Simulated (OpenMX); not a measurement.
The system is GaF.

```
Ga F
1.0
     2.88766    0.00000    0.00000
     0.00000    2.88766    0.00000
     0.00000    0.00000    3.91613
Ga F
1 1
Cartesian
  0.0000 0.0000 0.0000
  1.4438 1.4438 1.9581
```

The cell was built by a generator and needn't be a form met in nature.

Base run:

- Program: OpenMX 3.8.5
- Functional: PBE
- Dispersion: D4
- Potentials or basis: OpenMX 2013 PBE set, Ga7.0-s3p2d2, F6.0-s2p2d1, grid cutoff 500 Ry
- k mesh: 7 × 7 × 5
- Occupations: fermi-dirac, width 0.05 eV
- Spin: no spin polarisation

Its results: band gap on the k mesh 0.78 eV, indirect (least direct gap 1.98 eV); pressure -5.0 GPa.

**Question.** The run is repeated on the same cell with these changes: dispersion from D4 to D3(BJ). What comes out?

**Answer.** Band gap on the k mesh 0.78 eV, indirect (least direct gap 1.98 eV); pressure -3.8 GPa.

Caveats: an odd mesh through Γ misses points on the zone boundary, where band edges often lie; the basis of atomic orbitals isn't converged, which shifts pressures, moduli and gaps.

Wall time of the runs with 2 atoms in the input: PBE+D4 single point, 1.7 min; PBE+D3(BJ) single point, 1.8 min. They ran on one thread of Intel Xeon 6975P-C (Granite Rapids). The times give a sense of scale, and aren't a controlled comparison. The hosts were shared with other jobs, which can slow a run.
